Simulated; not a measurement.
CsBr built on the rocksalt prototype, relaxed with r2SCAN. It is cubic, Fm-3m (No. 225); conventional cell a = 7.314 Å, 48.91 Å³ an atom. Around Cs lie 6 Br at 3.66 Å; around Br lie 6 Cs at 3.66 Å.

5 runs of the program on this cell differ in the functional (and in the settings that go with it). Levels are in eV from each run's valence top; v1 is the last filled band, c1 the first empty one.

Run A, mean stress -1.5 GPa (compression positive):

| point | v4 | v3 | v2 | v1 | c1 | c2 |
| --- | --- | --- | --- | --- | --- | --- |
| Γ | -6.07 | 0.00 | 0.00 | 0.00 | 3.95 | 6.27 |
| X | -6.19 | -0.13 | -0.03 | -0.03 | 4.82 | 6.40 |
| U | -6.15 | -0.32 | -0.19 | -0.12 | 5.49 | 7.13 |
| L | -6.08 | -0.75 | -0.36 | -0.36 | 6.45 | 6.55 |
| W | -6.09 | -0.42 | -0.10 | -0.10 | 6.13 | 6.13 |

Run B, mean stress 0.0 GPa (compression positive):

| point | v4 | v3 | v2 | v1 | c1 | c2 |
| --- | --- | --- | --- | --- | --- | --- |
| Γ | -6.25 | 0.00 | 0.00 | 0.00 | 4.91 | 7.01 |
| X | -6.37 | -0.11 | -0.03 | -0.03 | 5.50 | 7.43 |
| U | -6.33 | -0.29 | -0.17 | -0.11 | 6.18 | 7.86 |
| L | -6.26 | -0.67 | -0.33 | -0.33 | 7.19 | 7.33 |
| W | -6.26 | -0.39 | -0.09 | -0.09 | 6.83 | 6.83 |

Run C, mean stress +0.2 GPa (compression positive):

| point | v4 | v3 | v2 | v1 | c1 | c2 |
| --- | --- | --- | --- | --- | --- | --- |
| Γ | -6.42 | 0.00 | 0.00 | 0.00 | 6.19 | 8.42 |
| X | -6.55 | -0.12 | -0.03 | -0.03 | 6.94 | 8.68 |
| U | -6.50 | -0.31 | -0.19 | -0.12 | 7.63 | 9.35 |
| L | -6.42 | -0.73 | -0.36 | -0.36 | 8.66 | 8.76 |
| W | -6.42 | -0.43 | -0.10 | -0.10 | 8.29 | 8.29 |

Run D, mean stress 0.0 GPa (compression positive):

| point | v4 | v3 | v2 | v1 | c1 | c2 |
| --- | --- | --- | --- | --- | --- | --- |
| Γ | -6.35 | 0.00 | 0.00 | 0.00 | 5.52 | 7.70 |
| X | -6.47 | -0.12 | -0.03 | -0.03 | 6.15 | 8.10 |
| U | -6.43 | -0.30 | -0.18 | -0.11 | 6.84 | 8.54 |
| L | -6.35 | -0.70 | -0.34 | -0.34 | 7.87 | 7.97 |
| W | -6.36 | -0.40 | -0.10 | -0.10 | 7.50 | 7.50 |

Run E, mean stress 0.0 GPa (compression positive):

| point | v4 | v3 | v2 | v1 | c1 | c2 |
| --- | --- | --- | --- | --- | --- | --- |
| Γ | -6.57 | 0.00 | 0.00 | 0.00 | 7.26 | 9.55 |
| X | -6.71 | -0.12 | -0.03 | -0.03 | 8.01 | 9.83 |
| U | -6.66 | -0.32 | -0.20 | -0.12 | 8.71 | 10.46 |
| L | -6.57 | -0.74 | -0.38 | -0.38 | 9.78 | 9.83 |
| W | -6.57 | -0.44 | -0.10 | -0.10 | 9.39 | 9.39 |

Problem. Match the runs to LDA, r2SCAN, r2SCANh, DDH-PBE0, PBE0.

Solution. A is LDA, B is r2SCAN, C is PBE0, D is r2SCANh, E is DDH-PBE0. In order of the gap: LDA 3.95, r2SCAN 4.91, r2SCANh 5.52, PBE0 6.19, DDH-PBE0 7.26 eV.

These are computed values for a spin-unpolarised cell that may be hypothetical; none is a measurement.

The runs are scalar-relativistic, without spin-orbit coupling.

The stress of a hybrid is loosely converged in these runs.

The meshes of the hybrids are coarse, so their gaps aren't converged to the digits shown.

Run times: 9 timed runs behind this (inputs of 2 atoms) took 1.9 to 82 s of wall time each (median 11 s), on 2 threads (processor not recorded). Of these: LDA single point, 1.9 s; PBE band structure, 3.1 s; r2SCAN single point, 5.4 s; r2SCAN relaxation, 15 s; PBE0 single point, 63 s; r2SCANh single point, 82 s. This isn't a like-for-like benchmark. The program was a development build.
